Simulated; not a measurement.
Collinear states of CoBi3

The calculation used DFT PBE, scalar-relativistic, plane waves, PAW.

```yaml
crystal:
  lattice:
    - [0.00000, 3.75525, 3.75525]
    - [3.75525, 0.00000, 3.75525]
    - [3.75525, 3.75525, 0.00000]
  atoms:
    - { symbol: Bi, position: [0.25000, 0.25000, 0.25000] }
    - { symbol: Bi, position: [0.75000, 0.75000, 0.75000] }
    - { symbol: Bi, position: [0.50000, 0.50000, 0.50000] }
    - { symbol: Co, position: [0.00000, 0.00000, 0.00000] }
```

- plane-wave cutoff: 420 eV
- Γ-centred k-mesh: 10×10×10
- occupation rule: Gaussian smearing, 0.1 eV
- list of starting moments (μB, in atom order): 0 0 0 2
- check for lower electronic states after the SCF: off

All runs keep this geometry, which stands near equilibrium for the lowest state (largest force there 0.000 eV/Å, pressure 0.0 GPa) and needn't be a stable compound; relaxing each order can shift differences of a few meV. A propagation vector, in units of the reciprocal vectors, doubles the cell, which takes an equally dense mesh. The large starts are 0 0 0 3.5 μB. The small starts are 0 0 0 0.5 μB. Site moments are spin moments in atom-centred spheres that scale with the neighbour distance. The states are those that the runs reached from these starts; a lower one can exist.

| start | ends | energy above lowest (meV/atom) | site moments (μB) | gap on mesh (eV) | P (GPa) |
| --- | --- | --- | --- | --- | --- |
| no spin | non-magnetic | 46.1 | none over 0.05 | metal | -1.5 |
| ferromagnetic | ferromagnetic | 0.00 | Co +1.72 | metal | 0.0 |
| large parallel starting moments | ferromagnetic | 0.00 | Co +1.72 | metal | 0.0 |
| antiferromagnetic, doubled cell, propagation vector (0, 0, 1/2) | antiferromagnetic | 0.40 | Co +1.72, Co -1.72 | metal | 0.1 |
| antiferromagnetic, doubled cell, propagation vector (0, 1/2, 1/2) | antiferromagnetic | 6.56 | Co +1.72, Co -1.72 | metal | 0.2 |
| small parallel starting moments | ferromagnetic | 0.00 | Co +1.72 | metal | 0.0 |

Cost: 6 runs of about 16 core-minutes in all, on Arm Neoverse V1 (shared hosts).